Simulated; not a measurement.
Computed with DFT PBE, scalar-relativistic, plane waves, PAW. Settings: cutoff 420 eV, Γ-centred meshes spaced at most about 0.3 Å⁻¹, and about 0.25 Å⁻¹ or finer for metals (2π included), Gaussian smearing. No spin polarisation.

Each guess is relaxed in cell and atoms at zero pressure, on a coarse mesh first where it starts far from rest and then on a converged one. The steps can't lower the symmetry of the start, but it can rise. Energies are static (0 K, no zero-point motion).

Two unrelaxed guesses for Na₂Yb₃P:

A.

```
CELL_PARAMETERS angstrom
4.05579 0.00000 0.00000
-2.02789 3.51241 0.00000
0.00000 0.00000 10.43177
ATOMIC_POSITIONS crystal
Na 0.33333 0.66667 0.78921
Na 0.33333 0.66667 0.21079
Yb 0.00000 0.00000 0.50000
Yb 0.66667 0.33333 0.34173
Yb 0.66667 0.33333 0.65827
P 0.33333 0.66667 0.50000
```

B.

```
CELL_PARAMETERS angstrom
4.31684 0.00000 0.00000
0.00000 4.31684 0.00000
0.00000 0.00000 7.67706
ATOMIC_POSITIONS crystal
Na 0.50000 0.50000 0.88159
Na 0.00000 0.00000 0.88945
Yb 0.50000 0.00000 0.07974
Yb 0.00000 0.50000 0.07974
Yb 0.00000 0.00000 0.24191
P 0.00000 0.00000 0.56634
```

Question: Which guess leads to the lower structure, and by how much?

Answer: A ends lower, by 0.35 eV/atom. A: P-6m2 at 24.8 Å³/atom → P-6m2 at 39.5 Å³/atom; B: P4mm at 23.8 Å³/atom → P4mm at 39.4 Å³/atom. Counting Na or Yb atoms around P (for each partner element, those within 1.25 times its shortest distance or 1.15 times the sum of covalent radii, where it is the nearest in units of that sum or under 1.3; a plus sign parts groups by distance over the sum of covalent radii), the end of A has P 3 and the end of B has P 2+4. End of A. Conventional cell: a = 4.479 Å, c = 13.661 Å. Na has 1 Na at 3.58 Å and 3 Yb at 3.84 Å; around Yb on a site of symmetry -6m2 lie 3 P at 2.59 Å and 6 Yb at 3.40 Å; P has 3 Yb at 2.59 Å and 6 Yb at 3.40 Å; 1 more site not described. End of B. Conventional cell: a = 4.525 Å, c = 11.552 Å. Na on its first site has 4 P at 3.20 Å; Yb on a site of symmetry 2mm is surrounded by 4 Yb at 3.20 Å and 2 Yb at 3.80 Å; around P lie 1 Yb at 2.61 Å, 1 Na at 2.71 Å and 4 Na at 3.20 Å; 2 more sites not described.

Ends held by symmetry can be saddle points. Neither end is the lowest form computed: that has space group P4/mmm (No. 123) and lies 167 meV/atom below the better end. The 4f shell of Yb is treated without a Hubbard U.

Some candidate types were left out of the draw beforehand, so a known form may be missing.
